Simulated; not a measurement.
## AcN in the zincblende structure

Computed with an electronic-structure code (plane waves, PAW, 600 eV cutoff): r²SCAN, scalar-relativistic, no spin polarisation, 10×10×10 k-mesh, Gaussian smearing of 0.05 eV. The datasets are the program's generated set soft_2.

```yaml
crystal:
  lattice:
    - [0.00000, 2.91670, 2.91670]
    - [2.91670, 0.00000, 2.91670]
    - [2.91670, 2.91670, 0.00000]
  atoms:
    - { symbol: Ac, position: [0.00000, 0.00000, 0.00000] }
    - { symbol: N, position: [0.25000, 0.25000, 0.25000] }
```

This is a trial structure made by placing the elements on a prototype's sites, so it needn't be the stable form.

Cell and atoms are those of this level's equilibrium.

The cell has space group F-43m (read at 0.01 Å). In it the stress is -0.11, -0.11, -0.11, 0.00, 0.00, 0.00 GPa and the largest force component 0.000 eV/Å. Each change below starts from this cell, without further relaxation. Stress is in GPa, positive in compression, in the order xx, yy, zz, yz, xz, xy; energies are counted from the cell above.

**Question.** One atom was moved along a Cartesian axis, and these forces appeared. Which atom, and about how far?
```
atom  Fx (eV/Å)      Fy     Fz
 Ac1      0.000  -0.677  0.000
  N2      0.000   0.677  0.000
```

**Answer.** Atom 1 (Ac) is moved by 0.12 Å along y; the energy changes by 40.6 meV per cell. Moving the other atom the opposite way is the same thing.

**Question.** A single strain component, atoms carried along, gave the stress -0.09, -0.05, -0.05, -1.10, 0.00, 0.00. Which component, and about how large?

**Answer.** An engineering strain of 3 % in yz; the energy changes by 5.1 meV per cell.

**Question.** All atoms and the cell are disturbed at random:
```xyz
2
Lattice="-0.0134 2.9487 2.8855 2.8486 0.0316 2.8404 2.9013 2.9563 -0.0210" Properties=species:S:1:pos:R:3 pbc="T T T"
Ac   -0.0342    0.0595    0.0114
N     1.4683    1.4246    1.4148
```
Give the energy change, the stress and the forces.

**Answer.** 82.8 meV per cell; stress 2.49, 1.97, 2.62, -1.53, 2.89, -0.41 GPa. The gap on the mesh goes from 0.52 eV to 0.49 eV.
```
atom  Fx (eV/Å)      Fy      Fz
 Ac1      0.455  -0.845   0.060
  N2     -0.455   0.845  -0.060
```

Semilocal functionals underestimate band gaps, commonly by a third or more. Scalar-relativistic only: spin–orbit splittings of the heavy atoms' levels are missing.

Cost: 4 timed runs behind this (r2SCAN single point; inputs of 2 atoms) took 12 to 35 s of wall time each, on 2 threads (processor not recorded). The program was a development build.
